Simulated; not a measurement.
**What internal relaxation does to the elastic constants of HfMgN₂**

These are results of DFT LDA, scalar-relativistic, plane waves, PAW, not measurements. Settings: 420 eV plane-wave cutoff, Γ-centred 12×12×12 mesh, fixed occupations. No spin polarisation.

Equilibrium structure at this level:
```yaml
crystal:
  lattice:
    - [1.57256, 0.90792, 5.04648]
    - [-1.57256, 0.90792, 5.04648]
    - [0.00000, -1.81583, 5.04648]
  atoms:
    - { symbol: Mg, position: [0.00000, 0.00000, 0.00000] }
    - { symbol: Hf, position: [0.50000, 0.50000, 0.50000] }
    - { symbol: N, position: [0.75407, 0.75407, 0.75407] }
    - { symbol: N, position: [0.24593, 0.24593, 0.24593] }
```

The cell was built by swapping an element in a database structure (itself possibly hypothetical) and relaxing; it need not be the stable form of this composition. Spin–orbit coupling is left out, which can shift energies with elements as heavy as these.

Clamped-ion constants (GPa, Voigt order; atoms follow the strain homogeneously):
```
510.0 116.3 105.9  -4.5   0.0   0.0
116.3 510.0 105.9   4.5   0.0   0.0
105.8 105.8 422.4   0.0   0.0   0.0
 -4.5   4.5   0.0 165.6   0.0   0.0
  0.0   0.0   0.0   0.0 165.6  -4.5
  0.0   0.0   0.0   0.0  -4.5 196.9
```

What are the constants once the atoms relax in each strained cell?

## Answers

```
478.6 104.2  77.2 -27.5   0.0   0.0
104.2 478.6  77.2  27.5   0.0   0.0
 77.1  77.1 384.5   0.0   0.0   0.0
-27.5  27.5   0.0 110.9   0.0   0.0
  0.0   0.0   0.0   0.0 110.9 -27.5
  0.0   0.0   0.0   0.0 -27.5 187.2
```
The Voigt shear modulus goes from 179.9 to 154.0 GPa and the Voigt bulk modulus from 233.2 to 206.5 GPa. Relaxation subtracts ΛᵀK⁻¹Λ/V, with Λ the forces that a strain puts on the atoms and K the zone-centre force constants. At a stable cell this can only lower the diagonal constants, and it acts only for strains that share their symmetry with an optical mode; elsewhere, and where the coupling is weak, the constants hardly move.

Of two timed runs behind this (LDA elastic-constant; inputs of 4 atoms), the shorter took 2.1 min of wall time and the longer 5.7 min, on one thread (processor not recorded). The program was a development build.
